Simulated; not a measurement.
Nb$_{3}$Ir: reading a single point

```
Ir Nb
1.0
     5.03505    0.00000    0.00000
     0.00000    5.03505    0.00000
     0.00000    0.00000    5.03505
Ir Nb
2 6
Cartesian
  0.0000 0.0000 0.0000
  2.5175 2.5175 2.5175
  1.2588 0.0000 2.5175
  2.5175 3.7763 0.0000
  3.7763 0.0000 2.5175
  2.5175 1.2588 0.0000
  0.0000 2.5175 3.7763
  0.0000 2.5175 1.2588
```

Method: PBE, no spin polarisation; PAW, plane waves to 420 eV, 7×7×7 Γ-centred mesh, fermi-dirac occupations (width 0.1 eV), atoms fixed.

Task: What happens at the Fermi level?

Result: It is a metal, with about 5.2 states/eV a cell as the mean within 0.25 eV of the Fermi level, mostly Nb d (73 %) and Ir d (17 %).

Task: What is the formation energy?

Result: -0.36 eV an atom against the elements' usual phases (free molecules for gases, crystals otherwise, with no correction for O₂ or N₂), so it is bound against them; other compounds may still compete. Relaxing would lower it.

Task: Is the cell too large or too small?

Result: The pressure is 19.7 GPa (compression positive), so with the atoms held at these fractions the cell would first expand.

Task: What do density and ELF say about some of the short contacts?

Result: Nb–Nb at 2.52 Å: least valence density 0.52 e/Å³ and ELF 0.28 there. Ir–Nb at 2.81 Å: least valence density 0.35 e/Å³ and ELF 0.29 there. These are pseudo-fields; inside the PAW spheres they differ from the all-electron ones.

Origin: a known structure type with other elements, at an estimated volume, so it need not be a known compound. Caveats: atoms or cell far from equilibrium.

Time and hardware: the run behind this (8 atoms in its input) needed 74 s of wall time on one thread (processor not recorded). The program was a development build.
